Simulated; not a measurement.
Method: DFT PBE, scalar-relativistic, plane waves, PAW. Cutoff 420 eV, Γ-centred meshes of about 0.25 Å⁻¹ or finer for metals and 0.3 Å⁻¹ for insulators (2π included), Gaussian smearing. No spin polarisation.

This relaxed Cu6Ru cell comes from a structure search over trial cells.

```yaml
crystal:
  lattice:
    - [2.62207, 0.00000, 0.00000]
    - [-1.31103, 2.27078, 0.00000]
    - [0.00000, 0.00000, 29.16581]
  atoms:
    - { symbol: Cu, position: [0.66667, 0.33333, 0.11195] }
    - { symbol: Cu, position: [0.00000, 0.00000, 0.18265] }
    - { symbol: Cu, position: [0.33333, 0.66667, 0.25326] }
    - { symbol: Cu, position: [0.66667, 0.33333, 0.32373] }
    - { symbol: Cu, position: [0.00000, 0.00000, 0.39420] }
    - { symbol: Cu, position: [0.33333, 0.66667, 0.46479] }
    - { symbol: Cu, position: [0.66667, 0.33333, 0.53521] }
    - { symbol: Cu, position: [0.33333, 0.66667, 0.67627] }
    - { symbol: Cu, position: [0.00000, 0.00000, 0.60580] }
    - { symbol: Cu, position: [0.33333, 0.66667, 0.88805] }
    - { symbol: Cu, position: [0.00000, 0.00000, 0.81735] }
    - { symbol: Cu, position: [0.66667, 0.33333, 0.74674] }
    - { symbol: Ru, position: [0.33333, 0.66667, 0.03607] }
    - { symbol: Ru, position: [0.66667, 0.33333, 0.96393] }
```

Question: Does it survive phonon and random-displacement tests?

Answer: As far as tested, yes. The phonons at Γ show no imaginary mode. (Phonon run: 12×12×1 k mesh, Gaussian smearing of 0.10 eV.) After random moves of the atoms it relaxes back. Other q points weren't tested. The optical modes at Γ run from 26 to 267 cm⁻¹. Cu on its first site is surrounded by 9 Cu at 2.56–2.62 Å and 3 Ru at 2.68 Å; Cu on its second site has 12 Cu at 2.56–2.62 Å; around Cu on its third site lie 12 Cu at 2.55–2.62 Å; Ru has 9 Ru at 2.59–2.62 Å and 3 Cu at 2.68 Å; 3 more sites not described.

Phonons of metals hang on the k mesh and the smearing.

Wall times, where recorded: PBE cell relaxation (14 atoms), 1.7 min on one thread; PBE phonon run, 11 min on 3 threads. They ran on Intel Xeon 6975P-C (Granite Rapids). Launch command of the longer: `dft run input.yaml --threads 3 --pin off --max-ram 7680MiB --backend cpu --events-out ev --progress --plain --runs-dir out`. Each time covers all that its run computed. The hosts were shared with other jobs. The program was a development build.
